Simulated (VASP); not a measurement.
Here is a VASP 6.6.1 calculation.

INCAR

```
SYSTEM = Si2Ge
PREC     = Accurate       ! precision mode
ENCUT    = 520            ! plane-wave cutoff, eV
EDIFF    = 1E-7           ! SCF threshold, eV
ISMEAR   = 0              ! smearing method
SIGMA    = 0.1            ! smearing width, eV
LREAL    = .False.        ! projectors in reciprocal space
LASPH    = .True.         ! aspherical terms in the spheres
NELM     = 80             ! most SCF steps
ALGO     = Normal         ! electronic algorithm
ISIF     = 2              ! what is computed and relaxed
LWAVE    = .False.        ! write WAVECAR
LCHARG   = .False.        ! write CHGCAR
LDIPOL   = .True.       
IDIPOL   = 3            
DIPOL    = 0.5 0.5 0.492
GGA      = PE             ! functional
NBANDS   = 18             ! bands
```

The input KPOINTS:

```
Automatic mesh
0
Gamma
  6 6 1
  0 0 0
```

Contents of POSCAR:

```
Si2Ge
1.0
    3.9731665400      0.0000000000      0.0000000000
   -1.9865832700      3.4408631600      0.0000000000
    0.0000000000      0.0000000000     15.0000000000
Si Ge
2 1
Direct
    0.3333333300      0.6666666700      0.4749327000
    0.6666666700      0.3333333300      0.4749327000
    0.0000000000      0.0000000000      0.5250673000
```

Potentials or basis: VASP PAW PBE potentials, release 64 (Si, Ge_d).

Launch:

```bash
$ cat potpaw_PBE.64/Si/POTCAR potpaw_PBE.64/Ge_d/POTCAR > POTCAR
$ mpirun -np 1 vasp_std > vasp.out
```

Problem. Estimate the band gap on the k mesh.

Solution. 0.23 eV, indirect (least direct gap 0.95 eV).

Problem. Predict the largest force.

Solution. 1.487 eV/Å.

Forces on the atoms (eV/Å):
```
Si   0.000  0.000 -0.743
Si   0.000  0.000 -0.743
Ge   0.000  0.000  1.487
```

Time and hardware: the PBE single point behind this (3 atoms in its input) needed 42 s on one MPI rank of Intel Xeon Platinum 8259CL (Skylake/Cascade Lake). The host was shared with other jobs, which can slow a run.
